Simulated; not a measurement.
## Structure search for MgCd3Se2

These are results of DFT PBE, scalar-relativistic, plane waves, PAW, not measurements. All cells share a 420 eV cutoff and Γ-centred k meshes spaced at most about 0.3 Å⁻¹ (about 0.25 or finer for metals, 2π included). No spin polarisation.

The zero of energy is the elements' standard structures at the same level; no fitted shifts are applied.

All energies are static (0 K, no zero-point motion). Only the structures computed here compete, so a lower one can exist. The reference form of Se is held partly by dispersion forces, which this level lacks.

Invented guesses were relaxed alike, and ends that match in structure were merged. ΔE counts from the first row. Coordination counts Se atoms around Cd and Mg (those within 1.25 times the shortest such distance or 1.15 times the sum of covalent radii, 1.27 where that leaves under three; the shortest distance is added where it exceeds 1.18 times the sum of covalent radii; a slash parts the counts of unlike sites). The ends were matched against large subsets of the Crystallography Open Database and the Materials Project, so a missing match doesn't prove that a structure is unreported.

```
#            reached from  type and space group  atoms  Å³/atom                                   coordination  ΔE (meV/atom)  gap on mesh (eV)  in databases
1    Li3YSb2 type (P-3m1)       P-3m1 (No. 164)      6     23.9                        Mg 6, Cd 3/6 from 4.5 Å              0              0.00      no match
2  Al3Ni2Pt type (P4/mmm)      P4/mmm (No. 123)      6     26.1                        Mg 2, Cd 4/8 from 3.8 Å            243              0.00      no match
3   ErB2Ru3 type (P6/mmm)      P6/mmm (No. 191)      6     28.6                          Mg 6 from 4.1 Å, Cd 4            495              0.00      no match
4   Ce2CuSi3 type (P-6m2)       P-6m2 (No. 187)      6     25.5  Mg 6 from 3.2 Å, Cd 6 from 3.2 Å/6 from 3.6 Å            535              0.00      no match
5             random cell      P6/mmm (No. 191)      6     37.2                          Mg 2, Cd 4 from 3.9 Å            609              0.00      no match
```

The lowest: Space group P-3m1 (No. 164), trigonal, a = 3.908 Å, c = 10.847 Å. Around Mg lie 6 Se at 2.75 Å, 6 Mg at 3.91 Å and 6 Cd at 4.00 Å; Cd on a site of symmetry 3m has 3 Se at 2.85 Å and 3 Cd at 3.09 Å; Cd on a site of symmetry -3m has 6 Cd at 3.09 Å; Se has 3 Mg at 2.75 Å and 3 Cd at 2.85 Å. Its energy over the elements is −0.50 eV/atom. A negative formation energy is needed for stability but isn't enough: competing phases decide. An observed structure of this formula, if there is one, may be missing.

```
Mg Cd Se
1.0
     3.90770    0.00000    0.00000
    -1.95385    3.38416    0.00000
     0.00000    0.00000   10.84748
Mg Cd Se
1 3 2
Direct
  0.00000 0.00000 0.00000
  0.33333 0.66667 0.69520
  0.66667 0.33333 0.30479
  0.00000 0.00000 0.50000
  0.33333 0.66667 0.14451
  0.66667 0.33333 0.85549
```

The second: Space group P4/mmm (No. 123), tetragonal, a = 3.946 Å, c = 10.041 Å. Mg has 2 Se at 2.50 Å and 8 Cd at 3.21 Å; Cd on a site of symmetry 4mm is surrounded by 4 Se at 2.94 Å, 1 Cd at 3.16 Å, 4 Mg at 3.21 Å and 1 Cd at 3.44 Å; around Cd on a site of symmetry 4/mmm lie 2 Cd at 3.44 Å, 8 Se at 3.76 Å and 4 Cd at 3.95 Å; Se is surrounded by 1 Mg at 2.50 Å, 4 Cd at 2.94 Å and 4 Cd at 3.76 Å. Counting Se atoms around Cd and Mg, the first has Mg 6, Cd 3/6 from 4.5 Å and the second has Mg 2, Cd 4/8 from 3.8 Å. Cells relaxed within their symmetry can be saddle points. Some candidate types were left out of the draw beforehand, so a known form may be missing.
